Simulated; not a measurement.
Level of theory: DFT PBE, scalar-relativistic, plane waves, PAW. All cells share a 420 eV cutoff and Γ-centred k meshes spaced at most about 0.3 Å⁻¹ (about 0.25 or finer for metals, 2π included). No spin polarisation.

All energies are static (0 K, no zero-point motion).

Question: Order these relaxed structures of Sn3F by energy, lowest first, with the energy over the lowest of them.
1.

Space group P6_3/mmc (No. 194). a = 5.201 Å, b = 5.201 Å, c = 7.953 Å, α = 90.00°, β = 90.00°, γ = 120.00°
```tsv
atom	site	symmetry	x	y	z
Sn	2b	-6m2	0.0000	0.0000	0.2500
Sn	4f	3m.	0.3333	0.6667	0.5471
F	2c	-6m2	0.3333	0.6667	0.2500
```

2.

Space group Fm-3m (No. 225). a = 7.159 Å, b = 7.159 Å, c = 7.159 Å, α = 90.00°, β = 90.00°, γ = 90.00°
```tsv
atom	site	symmetry	x	y	z
Sn	4b	m-3m	0.5000	0.0000	0.0000
Sn	8c	-43m	0.2500	0.7500	0.7500
F	4a	m-3m	0.0000	0.0000	0.0000
```

Answer: 1 (0 meV/atom), 2 (12 meV/atom). Forms: cell 1 P6_3/mmc; cell 2 BiF3 (D0_3) type, Fm-3m. Counting Sn atoms around F (those within 1.25 times the shortest such distance or 1.15 times the sum of covalent radii; a plus sign parts nearer from farther groups; the shortest distance is added where it is long for a bond): cell 1 has F 2 from 2.4 Å; cell 2 has F 8+6 from 3.1 Å. Both come from invented guesses.

The k mesh leaves some 4 meV/atom of noise in the energy of each metallic cell. In Fm-3m an odd number of electrons in the primitive cell allows no gap without spin; a larger cell or a magnetic state could open one. Cells relaxed within their symmetry can be saddle points. Some structure types and database cells were kept out of the candidates from the start, so a known form may be missing.
